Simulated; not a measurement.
Sc3BN4, ordered on the wurtzite lattice (P3m1) with 8 atoms a cell (no longer in that coordination) was put through the program (plane waves). The cell was relaxed beforehand with r2SCAN.

The cell given to it:
```
B Sc N
1.0
     3.38772    0.00000    0.00000
    -1.69386    2.93385    0.00000
     0.00000    0.00000   10.09085
B Sc N
1 3 4
Direct
  0.33333 0.66667 0.02222
  0.33333 0.66667 0.48950
  0.66667 0.33333 0.21375
  0.66667 0.33333 0.76608
  0.33333 0.66667 0.16286
  0.33333 0.66667 0.69695
  0.66667 0.33333 0.42258
  0.66667 0.33333 0.97606
```

The log, with set-up remarks and timings taken out:
```
Crystal: 8 atoms, lattice volume = 100.294 Å³
Basis set: ecut = 500 eV, 2557 PW (Γ)
Bands: 36, of which v1, the nominal top of the filled ones, is band 28 counted from 1 (27 counted from 0)
Symmetry: 6 space group operations
k-points: 50 of 162 (irreducible under 2 space group operations, time reversal used)
preconditioner: auto → Resta (q_TF=auto, 2.476 Å⁻¹)  ε∞=5.4  [insulator: Δε(μ)=2.024 eV  ℏωp=21.0 eV]
SCF converged after 12 iterations
Free energy (F): -8128.106550 eV
Fermi energy:    7.983918 eV
--- Per-component energies (eV) ---
  E_band       = -474.461664
  E_kinetic    = 1361.062336
  E_local      = -3432.936298
  E_nonlocal   = 430.189678
  E_hartree    = 1185.532435
  E_xc         = -575.486469
  E_vxc        = -812.380928
  E_paw        = -3485.169252
  E_vpaw       = -441.926705
  E_vtau       = 50.465280
  E_ewald      = -3610.446891
  E_core_change = -0.852176
--- Band table (eV; the first three rows and the last of 50) ---
  k-point 0: bands = […, 6.7057, 6.9422, 6.9422, 7.5165, 7.6559, 7.6559, 10.0742, 12.8812, 12.8812, 13.3853, …]
  k-point 1: bands = […, 6.7031, 6.9443, 6.9443, 7.3017, 7.6557, 7.6557, 10.1499, 13.0613, 13.0613, 13.3436, …]
  k-point 2: bands = […, 6.7852, 6.8787, 7.0266, 7.0551, 7.6073, 7.6658, 10.7553, 12.5991, 12.8284, 13.4624, …]
  k-point 49: bands = […, 6.8193, 7.0687, 7.2369, 7.3390, 7.3942, 7.9140, 11.8579, 12.2086, 12.2674, 13.0648, …]
--- Dielectric response (ions clamped): 3 representative field directions + reference, inside a basis on a mesh of 200 k-points ---
  ε∞ (high-frequency dielectric tensor):
        6.742570     0.000000     0.000000
        0.000000     6.742570     0.000000
        0.000000     0.000000     5.996869
  Born effective charges Z* (e; rows j = field, columns β = displacement):
    site 0:
         3.07706    0.00000    0.00000
         0.00000    3.07706    0.00000
         0.00000    0.00000    2.25670
    site 1:
         3.11990    0.00000    0.00000
         0.00000    3.11990    0.00000
         0.00000    0.00000    3.08338
    site 2:
         3.13931    0.00000    0.00000
         0.00000    3.13931    0.00000
         0.00000    0.00000    3.94273
    site 3:
         3.08504    0.00000    0.00000
         0.00000    3.08504    0.00000
         0.00000    0.00000    3.18796
    site 4:
        -3.07951    0.00000    0.00000
         0.00000   -3.07951    0.00000
         0.00000    0.00000   -3.09927
    site 5:
        -3.18330    0.00000    0.00000
         0.00000   -3.18330    0.00000
         0.00000    0.00000   -3.05721
    site 6:
        -3.17449    0.00000    0.00000
         0.00000   -3.17449    0.00000
         0.00000    0.00000   -3.26758
    site 7:
        -2.98401    0.00000    0.00000
         0.00000   -2.98401    0.00000
         0.00000    0.00000   -3.04672
  ε∞ is read to err by 4.2e-2, Z* by 3.6e-2 e
```

Question: Write the input file that gave this output.

Answer:
```yaml
crystal:
  # lattice and atoms as above
kpoints:
  mp_grid: { grid: [9, 9, 2] }
hamiltonian:
  xc: r2scan
scf:
  occupations: { method: fixed }
dielectric: {}
```
The term E_vtau belongs to a meta-GGA, which reads the kinetic-energy density. There is no exchange loop, so no exact exchange. A response with clamped ions alone is the dielectric block. The lines shown narrow the functional down without fixing it; this is the one that was run. Keys that aren't typed take their defaults; thresholds and the kind of smearing can't be read off these lines.

Run as `dft run input.yaml --threads 4 --pin off --max-ram 6451MiB --backend cpu --events-out ev --progress --plain --runs-dir out`. Wall time 52 s on 4 threads of AMD EPYC 9B45 (Zen 5) (shared host), load about 0.1 per core; peak host memory 1.9 GiB.

Spin-unpolarised throughout. Whether this structure exists isn't addressed.
